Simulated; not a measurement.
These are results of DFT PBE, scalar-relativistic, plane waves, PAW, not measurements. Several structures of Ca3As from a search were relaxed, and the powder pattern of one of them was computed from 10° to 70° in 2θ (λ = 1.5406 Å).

Cu Kα1 powder pattern (kinematic, no thermal factors).
2θ (°) (relative intensity): 17.70 (20), 24.49 (49), 26.08 (12), 26.69 (3), 30.38 (100), 35.84 (3), 36.53 (33), 43.11 (37), 43.89 (38), 44.09 (11), 45.24 (1), 46.94 (9), 50.20 (6), 51.08 (2), 51.42 (2), 52.11 (1), 53.65 (19), 54.98 (6), 57.27 (4), 57.75 (8), 61.06 (7), 63.21 (12), 64.27 (3), 68.27 (5), 69.00 (1)

Problem. Which structure gives it?
A. Space group P-6m2 (No. 187), hexagonal, a = 4.194 Å, c = 10.013 Å. Ca on a site of symmetry 3m has 3 As at 2.92 Å, 1 Ca at 3.26 Å and 9 Ca at 4.15–4.19 Å; around Ca on a site of symmetry -6m2 lie 12 Ca at 4.15–4.19 Å; around As lie 6 Ca at 2.92 Å.
B. Space group R-3m (No. 166), trigonal, a = 4.248 Å, c = 30.098 Å. Ca on a site of symmetry -3m has 12 Ca at 4.25–4.28 Å; around Ca on a site of symmetry 3m lie 3 As at 2.88 Å, 3 Ca at 3.90 Å and 9 Ca at 4.25–4.28 Å; around As lie 6 Ca at 2.88 Å.
C. Space group P6_3/mcm (No. 193), hexagonal, a = 7.136 Å, c = 6.597 Å. Around Ca lie 2 As at 2.92 Å; around As lie 6 Ca at 2.92 Å and 2 As at 3.30 Å.

Solution. A. Its strongest line, at 2θ = 30.38°, has d = λ/(2 sin θ) = 2.940 Å and is the (1 0 2) reflection of the conventional P-6m2 cell with a = 4.194 Å, c = 10.013 Å. The others have their strongest lines at 14.3° (P6_3/mcm); 27.0° (R-3m). In energy it lies 74 meV/atom above the lowest of those shown.

These are computed cells and needn't be stable.

Run times: 3 of the runs behind this (PBE cell relaxation; inputs of 4 to 8 atoms) took 4.5 to 8.6 min of wall time each, on one thread of AMD EPYC (Zen 3). Launch command: `dft run input.yaml --threads 1 --pin off --max-ram 2560MiB --backend cpu --events-out ev --progress --plain --runs-dir out`. The hosts were shared with other jobs. The program was a development build.
